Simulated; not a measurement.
# TiSi (CsCl type): how the settings move a single-point run

Question: which choices in the input matter for TiSi (CsCl type)?

Method: reference: DFT, PBE, all-electron LAPW, scalar-relativistic.

## (1) The system as given

It takes space group Pm-3m (No. 221, cubic). The conventional cell has a = 2.472 Å, b = 2.472 Å, c = 2.472 Å, α = 90.00°, β = 90.00°, γ = 90.00°. Ti (site symmetry m-3m) has 8 Si at 2.14 Å in its first shell of neighbours. Si (site symmetry m-3m) is surrounded by 8 Ti at 2.14 Å.

As a file:

```
Ti Si
1.0
     2.47177    0.00000    0.00000
     0.00000    2.47177    0.00000
     0.00000    0.00000    2.47177
Ti Si
1 1
Direct
  0.00000 0.00000 0.00000
  0.50000 0.50000 0.50000
```

## (2) Baseline

input.yaml reads:

```yaml
crystal:
  lattice:
    - [2.471767774, 0.0, 0.0]
    - [0.0, 2.471767774, 0.0]
    - [0.0, 0.0, 2.471767774]
  atoms:
    - { symbol: Ti, position: [0.0, 0.0, 0.0] }
    - { symbol: Si, position: [0.5, 0.5, 0.5] }
kpoints:
  mp_grid: { grid: [14, 14, 14] }
scf:
  occupations: { method: fermi_dirac, width: 0.05 }
hamiltonian:
  xc: pbe
  pseudopotentials: { kind: all_electron, lapw: { basis_error: 0.001 } }
output:
  forces: true
  stress: true
  eigenvalues: true
  populations: true
```

Launch:

```sh
$ dft run input.yaml --threads 1 --pin off --max-ram 2048MiB --backend cpu --events-out ev --progress --plain --runs-dir out
```

## (3) Changed: n_extra_bands 1, xc lda

input.yaml: that of step 2 with these lines changed.

```diff
@@ -12,4 +12,5 @@
   occupations: { method: fermi_dirac, width: 0.05 }
+  n_extra_bands: 1
 hamiltonian:
-  xc: pbe
+  xc: lda
   pseudopotentials: { kind: all_electron, lapw: { basis_error: 0.001 } }
```

Before running it: what results should come out? Wanted: for each run, ending; energy change; pressure; gap; force.

**Answer**, as computed:

| run | ending | energy change | pressure (GPa) | gap (eV) | force (eV/Å) | cycles | time |
| --- | --- | --- | --- | --- | --- | --- | --- |
| reference | converged | - | 326.6 | 0.00 | 0.00 | 6 | 13 s |
| 1: n_extra_bands 1, xc lda | converged | not comparable | 301.6 | 0.00 | 0.00 | 7 | 13 s |

Residual by cycle in the longest SCF loop of each run; runs are numbered as in the table. The quantity is the density residual dr2, in eV.

| cycle | reference | run 1 |
| --- | --- | --- |
| 1 | 0.109 | 0.116 |
| 2 | 0.0413 | 0.0406 |
| 3 | 8.3e-4 | 6.8e-4 |
| 4 | 6.1e-4 | 1.3e-5 |
| 5 | 4.5e-6 | 4.2e-6 |
| 6 | 7.4e-8 | 1.0e-8 |
| 7 | - | 1.6e-10 |

What this shows: A change of functional puts the total energy on another scale; the pressure goes from 326.6 to 301.6 GPa. At this fixed cell a lower pressure means that this functional prefers a smaller volume than the reference. The structure is not at rest: the sound run finds 327 GPa, so these are no properties of the relaxed crystal. The reference has no spin polarisation; with Ti present, a magnetic state may lie lower.

Two timed runs behind this (inputs of 2 atoms) took 13 s of wall time each, on one thread of Arm Neoverse V2. The hosts were shared, so the times are rough. The program was a development build.
